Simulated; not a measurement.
**CuO, rocksalt type: two electronic states of one cell**

An SCF can end in more than one state. Here CuO, rocksalt type, a known structure type filled with other elements, at an estimated volume, is run from each state found earlier: which lies lowest, and what else changes?

All numbers below are computed with an electronic-structure code (DFT, r2SCAN, plane waves, PAW).

### 1 The structure

The structure is cubic, space group Fm-3m (No. 225). The conventional cell has a = 4.205 Å, b = 4.205 Å, c = 4.205 Å, α = 90.00°, β = 90.00°, γ = 90.00°. Cu (site symmetry m-3m) is surrounded by 6 O at 2.10 Å. O (site symmetry m-3m) has 6 Cu at 2.10 Å as nearest neighbours.

The coordinates stand in the input below.

The states: A, Cu1 up, Cu2 up, O3 up, O4 up (collinear spin); B, no atom with a moment over 0.3 μB (no spin polarisation). Each run reads its own saved solution as saved_state.

### 2 State A: the run

Input file input.yaml:

```yaml
crystal:
  lattice:
    - [4.2053877, 2.10269385, 2.10269385]
    - [2.10269385, 4.2053877, 2.10269385]
    - [2.10269385, 2.10269385, 4.2053877]
  atoms:
    - { symbol: Cu, position: [0.0, 0.0, 0.0], spin: 1.0 }
    - { symbol: Cu, position: [0.5, 0.5, 0.5], spin: 1.0 }
    - { symbol: O, position: [0.25, 0.25, 0.25] }
    - { symbol: O, position: [0.75, 0.75, 0.75] }
kpoints:
  mp_grid: { grid: [7, 7, 7], shift: [0, 0, 0] }
  band_path:
    path:
      - [0.0, 0.0, 0.0]
      - [0.5, 1.0, 0.5]
      - [0.875, 1.25, 0.875]
      - [1.125, 1.125, 0.75]
      - [0.0, 0.0, 0.0]
      - [1.0, 1.0, 1.0]
      - [1.0, 1.25, 0.75]
      - [0.5, 1.0, 0.5]
    npoints: 20
magnetization:
  spin_polarized: true
scf:
  occupations: { method: fermi_dirac }
  lower_state_search: "off"
  max_iter: 200
hamiltonian:
  pseudopotentials: { kind: paw }
  xc: r2scan
basis:
  ecutwfc: 500
  fft_grid_basis: typed
output:
  forces: true
  stress: true
  eigenvalues: true
  bader: true
  populations: true
  elf: true
  write_potential: true
  volumetric_format: npy
  dos:
    e_range: [-12, 8]
    de: 0.05
    projected: { site_lists: { Cu: [Cu], O: [O] } }
checkpoint:
  read: saved_state
```

Run with:

```sh
$ dft run input.yaml --threads 1 --pin off --max-ram 2560MiB --backend cpu --events-out ev --progress --plain --runs-dir out
```

Log (excerpt; [...] marks lines left out):

```text
Warning: RAYON_NUM_THREADS=1 ignored (pool sized by the plan → 1); use --threads N
[...]
Pseudopotentials: kind: paw
Pseudopotential: Cu, paw, valence charge 19, recommended cutoff 500 eV (meta_gga), Cu.paw
Pseudopotential: O, paw, valence charge 6, recommended cutoff 500 eV (meta_gga), O.paw
Functional definition: r2SCAN
[...]
Crystal: 4 atoms, lattice volume = 37.187 Å³
Basis set: ecut = 500 eV, 935 PW (Γ), exchange–correlation on 160×160×160 points (64 copies of the dense FFT grid, shifted against one another)
Bands: 32, of which v1, the nominal top of the filled ones, is band 25 counted from 1 (24 counted from 0)
Symmetry: 24 space group operations
Space group: Fm-3m (ITA 225), of the structure as read, at distance tolerance 3.3e-5 Å
Magnetic group: BNS 225.116 (UNI 1618), of the structure as read, at distance tolerance 3.3e-5 Å
k-points: 44 of 343
[...]
Starting moments: Σ|m| = 2 μB on 2 of 4 sites; this step starts from the density that it was given
[...]
SCF iter   1: F=-14396.810799 eV  HF=-14396.659313 eV  |F-HF|=1.51e-1  |Δ(HF+E_count)|=         —  Δρ=7.26e-3 (↑7.26e-3 ↓7.18e-3)  dr2=3.39e-3  dr2_τ=6.72e-4  dr2_m=4.68e-3  M=1.871 μB ∫|m|=1.973 μB  β_m=1.00  ethr=6.77e-6  ⟨swp⟩=2.0  Hψ=15361  notcnv=0
[...]
spin=Collinear: Kerker preconditioning applied to the charge; magnetization (m = ρ↑ − ρ↓) channel mixes plain (no charge-response kernel on spin).
[...]
SCF converged after 9 iterations
Magnetization: 1.8717 μB (25.9358 up, 24.0642 down)
Absolute magnetization: 1.9678 μB (∫|ρ↑−ρ↓|, with the PAW one-centre terms)
Spin contamination: 0.0065 ħ² per cell (⟨S²⟩ above its minimum at these occupations)
Per-site moments (μB) at R_I (Å): [(0.6139359248546987, 0.8673612131250001), (0.6139359248546985, 0.8673612131249999), (0.33707903206407547, 0.8673612131250001), (0.3370790320640753, 0.8673612131249999)]
Free energy (F): -14396.815893 eV
[...]
E sigma→0 (E₀):  -14396.783488 eV
Entropy (-TS):   -0.064810 eV (-16.202 meV/atom)
Fermi energy:    13.430881 eV
[...]
--- Forces (eV/Å), atoms counted from 1 ---
  atom   1  Cu     0.00000000    -0.00000000     0.00000000
  atom   2  Cu     0.00000000     0.00000000    -0.00000000
  atom   3  O      0.00000000    -0.00000000    -0.00000000
  atom   4  O      0.00000000     0.00000000    -0.00000000
[...]
--- Stress (GPa, compression-positive) ---
       -0.304895       0.048792       0.048792
        0.048792      -0.304895       0.048792
        0.048792       0.048792      -0.304895
  P = ⅓ Tr σ = -0.3049 GPa (-3.049 kbar)
--- Band table (eV; the first three rows and the last of 88) ---
[...]
--- Löwdin populations: 4 sites ---
  site symbol       q [e]    m [muB]
     0     Cu     17.8776     0.5394
     1     Cu     17.8776     0.5394
     2      O      7.0046     0.3955
     3      O      7.0046     0.3955
  spilling = 0.004714 (of n_electrons = 50.000000)
--- Bader charges: 4 sites ---
  site symbol  charge [e]  shift [e]    m [muB]
     0     Cu      1.1524     0.0033     0.6026
     1     Cu      1.1524     0.0033     0.6026
     2      O     -1.1524     0.0033     0.3333
     3      O     -1.1524     0.0033     0.3333
  estimated error of the sums over rays = 3.7e-4 e
```

Wall time 34 s (1 thread of Intel Xeon 6975P-C (Granite Rapids), shared host); peak memory 0.82 GiB.

### 3 State A: levels and charges

Counts of states in windows (eV from the Fermi level; tetrahedra), total and projected:

```tsv
from	to	total	up	down	Cu d	O p
-8.0	-7.0	1.07	0.86	0.21	0.20	0.69
-7.0	-6.0	2.56	1.16	1.41	0.45	1.80
-6.0	-5.0	3.93	2.89	1.04	1.48	2.34
-5.0	-4.0	3.77	1.04	2.72	1.45	2.25
-4.0	-3.0	1.28	0.63	0.65	0.85	0.41
-3.0	-2.0	8.21	5.89	2.32	7.46	0.62
-2.0	-1.0	5.89	2.12	3.78	4.59	1.15
-1.0	0.0	3.32	1.41	1.91	2.15	1.02
0.0	1.0	1.54	0.00	1.54	0.93	0.55
1.0	2.0	0.42	0.00	0.42	0.23	0.18
2.0	3.0	0.02	0.02	0.01	0.00	0.00
3.0	4.0	0.09	0.06	0.04	0.00	0.02
4.0	5.0	0.18	0.11	0.08	0.00	0.04
```

Gathered by element (positive charge: electrons given up): Löwdin charges also hold the electrons that the projection spills.

```tsv
element	atoms	Bader charge (e)	Bader volume (Å³)	Löwdin charge (e)	Bader moment, size (μB)
Cu	2	+1.15	8.5	+1.12	0.60
O	2	-1.15	10.1	-1.01	0.33
```

The Löwdin projection spills 0.5 % of the electrons and depends on the orbitals chosen; where it disagrees with Bader's partition, neither is an observable.

The main site moments: Cu1 up, Cu2 up, O3 up, O4 up.

### 4 State B: the run

Changes to input.yaml since step 2:

```diff
@@ -6,4 +6,4 @@
   atoms:
-    - { symbol: Cu, position: [0.0, 0.0, 0.0], spin: 1.0 }
-    - { symbol: Cu, position: [0.5, 0.5, 0.5], spin: 1.0 }
+    - { symbol: Cu, position: [0.0, 0.0, 0.0] }
+    - { symbol: Cu, position: [0.5, 0.5, 0.5] }
     - { symbol: O, position: [0.25, 0.25, 0.25] }
@@ -12,15 +12,4 @@
   mp_grid: { grid: [7, 7, 7], shift: [0, 0, 0] }
-  band_path:
-    path:
-      - [0.0, 0.0, 0.0]
-      - [0.5, 1.0, 0.5]
-      - [0.875, 1.25, 0.875]
-      - [1.125, 1.125, 0.75]
-      - [0.0, 0.0, 0.0]
-      - [1.0, 1.0, 1.0]
-      - [1.0, 1.25, 0.75]
-      - [0.5, 1.0, 0.5]
-    npoints: 20
 magnetization:
-  spin_polarized: true
+  spin_polarized: false
 scf:
```

Run with:

```sh
$ dft run input.yaml --threads 1 --pin off --max-ram 2560MiB --backend cpu --events-out ev --progress --plain --runs-dir out
```

Log (excerpt; [...] marks lines left out):

```text
Warning: RAYON_NUM_THREADS=1 ignored (pool sized by the plan → 1); use --threads N
[...]
[... 4 set-up lines as earlier in the session ...]
[...]
Crystal: 4 atoms, lattice volume = 37.187 Å³
Basis set: ecut = 500 eV, 935 PW (Γ), exchange–correlation on 160×160×160 points (64 copies of the dense FFT grid, shifted against one another)
Bands: 30, of which v1, the nominal top of the filled ones, is band 25 counted from 1 (24 counted from 0)
[... 2 set-up lines as earlier in the session ...]
k-points: 44 of 343
[...]
Fermi energy:    13.357943 eV
[...]
--- Forces (eV/Å), atoms counted from 1 ---
  atom   1  Cu     0.00000000     0.00000000     0.00000000
  atom   2  Cu     0.00000000     0.00000000     0.00000000
  atom   3  O      0.00000000     0.00000000     0.00000000
  atom   4  O      0.00000000     0.00000000     0.00000000
[...]
--- Stress (GPa, compression-positive) ---
       -2.385203      -0.109795      -0.109795
       -0.109795      -2.385203      -0.109795
       -0.109795      -0.109795      -2.385203
  P = ⅓ Tr σ = -2.3852 GPa (-23.852 kbar)
--- Band table (eV; the first three rows and the last of 44) ---
[...]
--- Löwdin populations: 4 sites ---
  site symbol       q [e]
     0     Cu     17.9154
     1     Cu     17.9154
     2      O      6.9733
     3      O      6.9733
  spilling = 0.004453 (of n_electrons = 50.000000)
--- Bader charges: 4 sites ---
  site symbol  charge [e]  shift [e]
     0     Cu      1.1204     0.0032
     1     Cu      1.1204     0.0032
     2      O     -1.1204     0.0032
     3      O     -1.1204     0.0032
  estimated error of the sums over rays = 3.7e-4 e
```

Run time: 20 s. Hardware: 1 thread of Intel Xeon 6975P-C (Granite Rapids), shared host; peak memory 0.79 GiB.

### 5 State B: levels and charges

States per cell by energy window, from dos.tsv and pdos.tsv (tetrahedra; eV from the Fermi level):

```tsv
from	to	total	Cu d	O p
-8.0	-7.0	0.77	0.14	0.50
-7.0	-6.0	2.77	0.44	1.98
-6.0	-5.0	3.97	1.36	2.50
-5.0	-4.0	4.05	1.42	2.57
-4.0	-3.0	0.52	0.26	0.26
-3.0	-2.0	6.25	5.92	0.28
-2.0	-1.0	8.39	7.09	1.05
-1.0	0.0	3.07	1.97	0.95
0.0	1.0	2.21	1.21	0.95
1.0	2.0	0.00	0.00	0.00
2.0	3.0	0.02	0.00	0.00
3.0	4.0	0.09	0.00	0.02
4.0	5.0	0.18	0.00	0.04
```

By element, from the tables in the log (a charge is positive for electrons lost): Löwdin charges also hold the electrons that the projection spills.

```tsv
element	atoms	Bader charge (e)	Bader volume (Å³)	Löwdin charge (e)
Cu	2	+1.12	8.6	+1.09
O	2	-1.12	10.0	-0.97
```

The Löwdin projection spills 0.4 % of the electrons and depends on the orbitals chosen; where it disagrees with Bader's partition, neither is an observable.

### 6 Comparison

```tsv
state	free energy (meV/atom)	largest site moment (μB)	size of the net moment (μB/cell)	gap (eV)	pressure (GPa)	largest force (eV/Å)	SCF cycles
A	0.0	0.61	1.87	metal	-0.3	0.00	9
B	18.7	–	–	metal	-2.4	0.00	6
```

**Reading.** State A wins by 18.7 meV per atom over B. At the same volume their pressures differ by 2.1 GPa, the state with the larger moments having the higher pressure, so it wants the larger volume. Not all runs allow spin: where it is off, the gap in energy is mostly the cost of forbidding moments, not two ends of one search.

Limits of this run: a 3d oxide or halide that comes out metallic without a U or exact exchange, which may be an insulator in nature; the k mesh is coarse for a cell without a gap.
